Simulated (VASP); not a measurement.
# ScAs (Fm-3m) in VASP: notebook

Aim: see how the results for ScAs move with the level of theory and the settings. Levels: PBEsol, HSE06. Tasks: single point.

All numbers are computed with VASP 6.6.1; they aren't measurements. Logs are shortened: lines on timing, memory, paths and dates and some standing lists are left out, and cuts for length are marked.

## (1) Starting point

The structure is cubic, space group Fm-3m (No. 225). Conventional cell: a = 5.474 Å, b = 5.474 Å, c = 5.474 Å, α = 90.00°, β = 90.00°, γ = 90.00°. Around Sc (site symmetry m-3m) lie 6 As at 2.74 Å. Around As (site symmetry m-3m) lie 6 Sc at 2.74 Å.

The cell was built by a generator and needn't be a form met in nature.

## (2) Single point, PBEsol

Input file INCAR:

```
SYSTEM = ScAs
PREC = Accurate
ENCUT = 520
EDIFF = 1E-6
ISMEAR = -1
SIGMA = 0.02
LREAL = .FALSE.
LASPH = .TRUE.
NELM = 100
ALGO = Fast
ISIF = 2
LWAVE = .FALSE.
LCHARG = .FALSE.
GGA = PS
NBANDS = 15
```

Input file KPOINTS:

```
regular mesh
0
G
  6 6 6
  0 0 0
```

Input file POSCAR:

```
ScAs
1.0
    0.0000000000      2.7371433426      2.7371433426
    2.7371433426      0.0000000000      2.7371433426
    2.7371433426      2.7371433426      0.0000000000
Sc As
1 1
Direct
    0.0000000000      0.0000000000      0.0000000000
    0.5000000000      0.5000000000      0.5000000000
```

Potentials or basis: VASP PAW PBE potentials, release 64 (Sc_sv, As).

On the command line:

```bash
$ cat potpaw_PBE.64/Sc_sv/POTCAR potpaw_PBE.64/As/POTCAR > POTCAR
$ mpirun -np 1 vasp_std > vasp.out
```

OUTCAR:

```text
SYSTEM = ScAs
   PREC = Accurate
   ENCUT = 520
   EDIFF = 1E-6
   ISMEAR = -1
   LREAL = .FALSE.
   LASPH = .TRUE.
   NELM = 100
   ISIF = 2
   GGA = PS

 ion  position               nearest neighbor table
   1  0.000  0.000  0.000-   2 2.74   2 2.74   2 2.74   2 2.74   2 2.74   2 2.74
   2  0.500  0.500  0.500-   1 2.74   1 2.74   1 2.74   1 2.74   1 2.74   1 2.74

  LATTYP: Found a face centered cubic cell.
 ALAT       =     5.4742866852

  Lattice vectors:

 A1 = (   0.0000000000,   2.7371433426,   2.7371433426)
 A2 = (   2.7371433426,   0.0000000000,   2.7371433426)
 A3 = (   2.7371433426,   2.7371433426,   0.0000000000)

Analysis of symmetry for initial positions (statically):
=====================================================================
 Subroutine PRICEL returns:
 Original cell was already a primitive cell.

 Routine SETGRP: Setting up the symmetry group for a
 face centered cubic supercell.

 Subroutine GETGRP returns: Found 48 space group operations
 (whereof 48 operations were pure point group operations)
 out of a pool of 48 trial point group operations.

The static configuration has the point symmetry O_h .

Analysis of symmetry for dynamics (positions and initial velocities):
=====================================================================
 Subroutine PRICEL returns:
 Original cell was already a primitive cell.

 Routine SETGRP: Setting up the symmetry group for a
 face centered cubic supercell.

 Subroutine GETGRP returns: Found 48 space group operations
 (whereof 48 operations were pure point group operations)
 out of a pool of 48 trial point group operations.

The dynamic configuration has the point symmetry O_h .

 Subroutine INISYM returns: Found 48 space group operations
 (whereof 48 operations are pure point group operations),
 and found     1 'primitive' translations

----------------------------------------------------------------------------------------

                                     Primitive cell

  volume of cell :      41.0131

  direct lattice vectors                    reciprocal lattice vectors
     0.000000000  2.737143343  2.737143343    -0.182672201  0.182672201  0.182672201
     2.737143343  0.000000000  2.737143343     0.182672201 -0.182672201  0.182672201
     2.737143343  2.737143343  0.000000000     0.182672201  0.182672201 -0.182672201

  length of vectors
     3.870905237  3.870905237  3.870905237     0.316397534  0.316397534  0.316397534

  position of ions in fractional coordinates (direct lattice)
     0.000000000  0.000000000  0.000000000
     0.500000000  0.500000000  0.500000000

  ion indices of the primitive-cell ions
   primitive index   ion index
                 1           1
                 2           2

----------------------------------------------------------------------------------------

 KPOINTS: regular mesh

Automatic generation of k-mesh.
 Grid dimensions read from file:
 generate k-points for:    6    6    6

 Generating k-lattice:

  Cartesian coordinates                     Fractional coordinates (reciprocal lattice)
    -0.030445367  0.030445367  0.030445367     0.166666667  0.000000000  0.000000000
     0.030445367 -0.030445367  0.030445367     0.000000000  0.166666667  0.000000000
     0.030445367  0.030445367 -0.030445367     0.000000000  0.000000000  0.166666667

  Length of vectors
     0.052732922  0.052732922  0.052732922

  Shift w.r.t. Gamma in fractional coordinates (k-lattice)
     0.000000000  0.000000000  0.000000000

 Subroutine IBZKPT returns following result:
 ===========================================

 Found     16 irreducible k-points:

 Following reciprocal coordinates:
            Coordinates               Weight
  0.000000  0.000000  0.000000      1.000000
  0.166667  0.000000  0.000000      8.000000
  0.333333  0.000000  0.000000      8.000000
  0.500000  0.000000  0.000000      4.000000
  0.166667  0.166667  0.000000      6.000000
  0.333333  0.166667  0.000000     24.000000
[... 8 lines left out ...]
 -0.333333  0.333333  0.166667     24.000000
 -0.333333  0.500000  0.166667     12.000000
   k-points           NKPTS =     16   k-points in BZ     NKDIM =     16   number of bands    NBANDS=     15
   number of dos      NEDOS =    301   number of ions     NIONS =      2
   total plane-waves  NPLWV =  27000
   dimension x,y,z NGX =    30 NGY =   30 NGZ =   30
   dimension x,y,z NGXF=    60 NGYF=   60 NGZF=   60
   ions per type =               1   1
   NGX,Y,Z   is equivalent  to a cutoff of  12.88, 12.88, 12.88 a.u.
   NGXF,Y,Z  is equivalent  to a cutoff of  25.77, 25.77, 25.77 a.u.
 SYSTEM =  ScAs
   PREC   = accura    normal or accurate (medium, high low for compatibility)
   ISTART =      0    job   : 0-new  1-cont  2-samecut
   ICHARG =      2    charge: 1-file 2-atom 10-const
   ISPIN  =      1    spin polarized calculation?
   LNONCOLLINEAR =      F non collinear calculations
   LSORBIT =      F    spin-orbit coupling
   LASPH  =      T    aspherical Exc in radial PAW
   ENCUT  =  520.0 eV  38.22 Ry    6.18 a.u.   7.20  7.20  7.20*2*pi/ulx,y,z
   NELM   =    100;   NELMIN=  2; NELMDL= -5     # of ELM steps
   EDIFF  = 0.1E-05   stopping-criterion for ELM
   LREAL  =      F    real-space projection
   EDIFFG = 0.1E-04   stopping-criterion for IOM
   NSW    =      0    number of steps for IOM
   IBRION =     -1    ionic relax: 0-MD 1-quasi-New 2-CG
   NFREE  =      0    steps in history (QN), initial steepest desc. (CG)
   ISIF   =      2    stress and relaxation
   ISYM   =      2    0-nonsym 1-usesym 2-fastsym
   POTIM  = 0.5000    time-step for ionic-motion
   TEBEG  =    0.0;   TEEND  =   0.0 temperature during run
   PSTRESS=    0.0 pullay stress
   NELECT =      16.0000    total number of electrons
   NUPDOWN=      -1.0000    fix difference up-down
   EMIN   =  10.00;   EMAX   =-10.00  energy-range for DOS
   EFERMI =   0.00;   METHOD = LEGACY
   ISMEAR =    -1;   SIGMA  =   0.02  broadening in eV -4-tet -1-fermi 0-gaus
   EFERMI_NEDOS =   21; number of points for ismear=-14 and -15
   IALGO  =     68    algorithm
   IMIX   =      4    mixing-type and parameters
     AMIX     =   0.40;   BMIX     =  1.00
     AMIX_MAG =   1.60;   BMIX_MAG =  1.00
  volume/ion in A,a.u.               =      20.51       138.39
  Fermi-wavevector in a.u.,A,eV,Ry     =   1.196210  2.260508 19.468813  1.430917
  Thomas-Fermi vector in A             =   2.332156
   LORBIT       =      0    0 simple, 1 ext, 2 COOP (PROOUT), +10 PAW based schemes
   GGA     = PS    functional components
   LHFCALC =     F    Hartree Fock is set to
   AEXX    =    0.0000 exact exchange contribution
   IVDW    =     0    specifies the selected vdW correction
   LEPSILON=     F    determine dielectric tensor
   LRPA    =     F    only Hartree local field effects (RPA)
 non-spin polarized calculation
 RMM-DIIS sequential band-by-band and
  energy-cutoff  :      520.00
  volume of cell :       41.01
 maximum number of plane-waves:      1125
 NGX is ok and might be reduce to    30
   NGX = 15   NGY = 15   NGZ = 15

 number of electron      15.9999997 magnetization

 Free energy of the ion-electron system (eV)
  ---------------------------------------------------
  ext. energy  EPLUGINS =         0.00000000
  ---------------------------------------------------
  free energy    TOTEN  =       -14.51834305 eV

  energy without entropy =      -14.51642323  energy(sigma->0) =      -14.51738314

 E-fermi :   4.4993     XC(G=0): -10.5053

 val. band max:        4.4735545820   @ k =   0.1667   0.1667   0.0000
 cond. band min:       4.5047872983   @ k =   0.3333   0.3333   0.0000
 fundamental gap:      0.0312327163
 Fermi energy:         4.4993274637

 k-point     1 :       0.0000    0.0000    0.0000
  band No.  band energies     occupation
      1     -44.5998      2.00000
      2     -23.2918      2.00000
      3     -23.2918      2.00000
      4     -23.2918      2.00000
      5      -6.8612      2.00000
      6       5.7081      0.00000
      7       5.7081      0.00000
      8       5.7081      0.00000
      9       5.7291      0.00000
     10       5.7291      0.00000
     11       5.7291      0.00000
     12       6.1848      0.00000
     13       6.1848      0.00000
     14       9.6064      0.00000
     15      13.7126      0.00000

 k-point     2 :       0.1667    0.0000    0.0000
  band No.  band energies     occupation
      1     -44.5979      2.00000
      2     -23.3160      2.00000
      3     -23.2938      2.00000
      4     -23.2938      2.00000
      5      -6.5364      2.00000
      6       3.4037      2.00000
      7       4.2454      1.99999
      8       4.2454      1.99999
      9       6.0886      0.00000
     10       6.0886      0.00000
     11       6.4385      0.00000
     12       7.9222      0.00000
     13       7.9222      0.00000
     14      11.0243      0.00000
     15      13.4852      0.00000

 k-point     3 :       0.3333    0.0000    0.0000
  band No.  band energies     occupation
      1     -44.5942      2.00000
      2     -23.3636      2.00000
      3     -23.2975      2.00000
      4     -23.2975      2.00000
      5      -5.7318      2.00000
      6       1.0014      2.00000
      7       3.1935      2.00000
      8       3.1935      2.00000
      9       6.7860      0.00000
     10       6.7860      0.00000
     11       6.9396      0.00000
     12       9.8057      0.00000
     13       9.8057      0.00000
     14      10.1977      0.00000
     15      13.3460      0.00000
[... 199 lines left out ...]
 k-point    15 :      -0.3333    0.3333    0.1667
  band No.  band energies     occupation
      1     -44.5903      2.00000
      2     -23.3620      2.00000
      3     -23.3355      2.00000
      4     -23.3141      2.00000
      5      -5.1310      2.00000
      6       0.9649      2.00000
      7       1.9818      2.00000
      8       2.7937      2.00000
      9       6.8571      0.00000
     10       6.9117      0.00000
     11       7.5801      0.00000
     12       8.3779      0.00000
     13       8.4196      0.00000
     14      12.0277      0.00000
     15      13.1400      0.00000

 k-point    16 :      -0.3333    0.5000    0.1667
  band No.  band energies     occupation
      1     -44.5897      2.00000
      2     -23.3593      2.00000
      3     -23.3356      2.00000
      4     -23.3248      2.00000
      5      -5.1652      2.00000
      6       1.3539      2.00000
      7       2.3084      2.00000
      8       2.6232      2.00000
      9       6.1102      0.00000
     10       7.4297      0.00000
     11       7.4365      0.00000
     12       7.6584      0.00000
     13       8.0977      0.00000
     14      11.4279      0.00000
     15      13.5840      0.00000

------------------------ aborting loop because EDIFF is reached ----------------------------------------

  FORCE on cell =-STRESS in cart. coord.  units (eV):
  Direction    XX          YY          ZZ          XY          YZ          ZX
  --------------------------------------------------------------------------------------
  -------------------------------------------------------------------------------------
  Total       -0.6665370     -0.6665370     -0.6665370     -0.0000000     -0.0000000      0.0000000
  in kB      -26.0382745    -26.0382745    -26.0382745     -0.0000000     -0.0000000      0.0000000
  external PRESSURE =     -26.0382745 kB  Pullay stress =       0.0000000 kB

 VOLUME and BASIS-vectors are now :
 -----------------------------------------------------------------------------
  energy-cutoff  :      520.00
  volume of cell :       41.01
      direct lattice vectors                 reciprocal lattice vectors
     0.000000000  2.737143343  2.737143343    -0.182672201  0.182672201  0.182672201
     2.737143343  0.000000000  2.737143343     0.182672201 -0.182672201  0.182672201
     2.737143343  2.737143343  0.000000000     0.182672201  0.182672201 -0.182672201

 POSITION                                       TOTAL-FORCE (eV/Angst)
 -----------------------------------------------------------------------------------
      0.00000      0.00000      0.00000         0.000000     -0.000000     -0.000000
      2.73714      2.73714      2.73714        -0.000000      0.000000      0.000000
 -----------------------------------------------------------------------------------
    total drift:                               -0.000000      0.000000      0.000000

  FREE ENERGIE OF THE ION-ELECTRON SYSTEM (eV)
  ---------------------------------------------------
  free  energy   TOTEN  =       -14.5183430475 eV

  energy  without entropy=      -14.5164232257  energy(sigma->0) =      -14.51738314
```

Wall time 22 s (1 thread of Intel Xeon Platinum 8259CL at 2.50GHz (Skylake/Cascade Lake), shared host); peak memory 0.16 GiB.

Results:

- Free energy: -14.5183 eV
- Pressure: -2.6 GPa
- Band gap on the k mesh: none (metal or under the smearing width)

Caveat: the PAW data sets were made with another functional, which shifts forces and pressure a little.

[end of part 1 of 2]
